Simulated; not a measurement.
**Na-23 nuclear quadrupole resonance in Na2SO4**

Cell: an entry of the Crystallography Open Database (COD) whose atoms were relaxed with PBE, the cell held.

```cif
data_Na2SO4
_symmetry_space_group_name_H-M 'Fddd:1'
_symmetry_Int_Tables_number 70
_cell_length_a 5.8500
_cell_length_b 9.7500
_cell_length_c 12.2900
_cell_angle_alpha 90.000
_cell_angle_beta 90.000
_cell_angle_gamma 90.000
loop_
_atom_site_label
_atom_site_type_symbol
_atom_site_symmetry_multiplicity
_atom_site_Wyckoff_symbol
_atom_site_fract_x
_atom_site_fract_y
_atom_site_fract_z
Na Na 16 f 0.5000 0.6842 0.5000
S S 8 a 0.0000 0.0000 0.0000
O O 32 h 0.8524 0.9094 0.9313
```

One atom of each set is listed; the run and its k-mesh use a cell of 14 atoms with edges of 7.84, 6.81, 5.69 Å.

All values are calculated (DFT, LDA, plane waves and PAW, scalar-relativistic, 420 eV cutoff, Γ-centred 5×5×5 k-points, Fermi–Dirac smearing 0.02 eV), not measured.

Na-23: I = 3/2, Q = 104.0 mb (year-2017 value). Static lattice, zero field.

Q: At which frequencies do the Na-23 NQR lines lie?

A: For I = 3/2 there is one line, ν = (|C_Q|/2)(1 + η²/3)^½.

```
site  atoms  V_zz (10²¹ V/m²)  C_Q (MHz)     η  line frequencies (MHz)
  Na      4             -1.07      -2.69  0.62                    1.43
```

At this cell the principal stresses reach 5 GPa in size with LDA, which can matter for small gradients. The largest force is 0.6 eV/Å, so the atoms aren't at the calculated equilibrium and relaxing them would move these values.

Cost: the run behind this (14 atoms in its input) took 18 s on one thread of Arm Neoverse V2. Launch command: `dft run input.yaml --threads 1 --pin off --max-ram 2560MiB --backend cpu --events-out ev --progress --plain --runs-dir out`. The host was shared with other jobs. The program was a development build.
